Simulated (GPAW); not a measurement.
Input of a GPAW 26.7.0 run:

The input run.py:

```python
import numpy as np
from ase.dft.bandgap import bandgap
from ase.io import read, write
from gpaw import GPAW, PW, setup_paths
from gpaw.response.df import DielectricFunction

setup_paths.insert(0, '.')

atoms = read('AlCl.xyz')

calc = GPAW(mode=PW(500),
            xc='AM05',
            kpts={'size': (7, 7, 7), 'gamma': True},
            occupations={'name': 'fermi-dirac', 'width': 0.001},
            nbands=13,
            convergence={'density': 1e-06},
            maxiter=150,
            txt='gpaw.txt')
atoms.calc = calc
energy = atoms.get_potential_energy()
calc.write('gs.gpw')
write('result.traj', atoms)
print(f'Energy: {energy:.6f} eV')
print('Fermi level:', round(calc.get_fermi_level(), 4), 'eV')
print(f'Gap: {bandgap(calc)[0]:.4f} eV, direct: {bandgap(calc, direct=True)[0]:.4f} eV')

for size in [(20, 20, 20)]:
    name = 'x'.join(str(n) for n in size)
    dense = calc.fixed_density(kpts={'size': size, 'gamma': True},
                               nbands=31, convergence={'bands': 25, 'eigenstates': 1e-7},
                               update_fermi_level=True, txt=f'dense-{name}.txt')
    dense.write(f'{name}.gpw', mode='all')
    df = DielectricFunction(f'{name}.gpw', frequencies=np.array([0.0]), hilbert=False, eta=0.001,
                            ecut=80, nbands=25, intraband=False, txt=f'df-{name}.txt')
    for xc in ['RPA']:
        for direction in ['x', 'y', 'z', [0, 1, 1], [1, 0, 1], [1, 1, 0]]:
            e0, e = df.get_macroscopic_dielectric_constant(xc=xc, direction=direction)
            print(f'{name} {xc} {direction}: {e0:.4f} without, {e:.4f} with local fields')
```

The input AlCl.xyz:

```xyz
2
Lattice="0.0000000000 2.8486347600 2.8486347600 2.8486347600 0.0000000000 2.8486347600 2.8486347600 2.8486347600 0.0000000000" Properties=species:S:1:pos:R:3 pbc="T T T"
Al     2.8486347600      2.8486347600      2.8486347600
Cl     0.0000000000      0.0000000000      0.0000000000
```

Potentials or basis: PAW data sets generated in the run's folder for this functional, pw.

Command:

```console
$ gpaw-setup -f AM05 Al Cl
$ OMP_NUM_THREADS=1 python run.py
```

(1) What does it give for the electronic dielectric tensor (diagonal)?

(2) What does it give for the band gap on the k mesh?

## Answers

(1) 9715.34.

(2) 0.81 eV, direct.

Caveat: the long-wavelength limit can be off by a per cent or two.

Run time: the GPAW run behind this (2 atoms in its input) needed 3.3 min on one thread of Arm Neoverse V1. The host was shared with other jobs, which can slow a run.
